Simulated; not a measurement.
The cell of Be₂Re₂Ge₃P₂ is invented: species swapped into a database cell of Bi2Te2Pb2S3 (P-3m1, No. 164), with Re on the Bi sites, Be on the Te sites, P on the Pb sites and Ge on the S sites. Lengths were set from tabulated atomic sizes, so they are only a guess.

```
Be Re Ge P
1.0
     3.49626    0.00000    0.00000
    -1.74813    3.02785    0.00000
     0.00000    0.00000   13.91244
Be Re Ge P
2 2 3 2
Cartesian
  0.0000 2.0186 12.6687
  1.7481 1.0093 1.2438
  0.0000 0.0000 2.7097
  0.0000 0.0000 11.2027
  0.0000 2.0186 4.1483
  1.7481 1.0093 9.7642
  0.0000 0.0000 6.9562
  0.0000 2.0186 8.3646
  1.7481 1.0093 5.5479
```

Level of theory: DFT PBE, scalar-relativistic, plane waves, PAW. Cutoff 420 eV, Gaussian smearing, Γ-centred meshes. Cell and atoms relax first on a coarse mesh, the cell is then made exact in the group found at 0.06 to 0.08 Å, and last on a converged mesh; the steps can't lower the symmetry of their start. No spin polarisation.

A guess keeps its type if space group and coordination stay and the shape of the cell changes little (axis ratios within about 15 %, angles within 6°); the volume may change.

**Question.** Will the relaxed cell still be of the starting type?

**Answer.** It doesn't keep its type. The symmetry stays P-3m1 (No. 164). The volume per atom shrinks by 13.0 %, from 16.4 to 14.2 Å³. The shortest distance goes from 2.46 Å (Ge–P) to 1.91 Å (Be–Be). The ratio c/a of the conventional cell changes by a factor of 1.03. Counting neighbours within 15 % of an atom's shortest distance, the start has Be 3, Ge 6, P 6, Re 6 and the end Be 3, Ge 6, P 6, Re 9. In detail, at the end Be has 3 Be at 1.91 Å and 6 Re at 2.42–2.44 Å; Re has 6 Be at 2.42–2.44 Å and 3 Ge at 2.63 Å; Ge on a site of symmetry 3m is surrounded by 3 Re at 2.63 Å and 3 P at 2.65 Å; P is surrounded by 6 Ge at 2.50–2.65 Å; 1 more site not described.

```cif
data_structure
_symmetry_space_group_name_H-M 'P 1'
_symmetry_Int_Tables_number 1
_cell_length_a 3.3094
_cell_length_b 3.3094
_cell_length_c 13.5057
_cell_angle_alpha 90.000
_cell_angle_beta 90.000
_cell_angle_gamma 120.000
_cell_volume 128.10
loop_
_atom_site_label
_atom_site_type_symbol
_atom_site_fract_x
_atom_site_fract_y
_atom_site_fract_z
_atom_site_occupancy
Be1 Be 0.33333 0.66667 0.99923 1
Be2 Be 0.66667 0.33333 0.00077 1
Re1 Re 0.00000 0.00000 0.11111 1
Re2 Re 0.00000 0.00000 0.88889 1
Ge1 Ge 0.33333 0.66667 0.24513 1
Ge2 Ge 0.66667 0.33333 0.75487 1
Ge3 Ge 0.00000 0.00000 0.50000 1
P1 P 0.33333 0.66667 0.61924 1
P2 P 0.66667 0.33333 0.38076 1
```

Energies over the elements count from the elements' standard structures at the same level, with no fitted energy shifts. The references include black phosphorus.

**Question.** At what energy does it end?

**Answer.** +0.21 eV/atom. The separate elements lie lower, so it is unstable against them.

The last run used a 12×12×4 mesh (in the run's order of axes) for its 9-atom cell and Gaussian smearing of 0.10 eV. These runs have no spin–orbit coupling, which can matter for Re. The reference form of P is held partly by dispersion forces, which this level lacks. A later test with randomly moved atoms came back to the same energy, though modes that don't fit the test's cell weren't probed.

Wall-clock times with 9 atoms in the input, where recorded: PBE single point, 19 s; PBE cell relaxation (2 runs), 70 s to 2.5 min each. They ran on one thread of Arm Neoverse V2. Launch command: `dft run input.yaml --threads 1 --pin off --max-ram 2560MiB --backend cpu --events-out ev --progress --plain --runs-dir out`. This isn't a like-for-like benchmark. The hosts were shared, so the times are rough. The program was a development build.
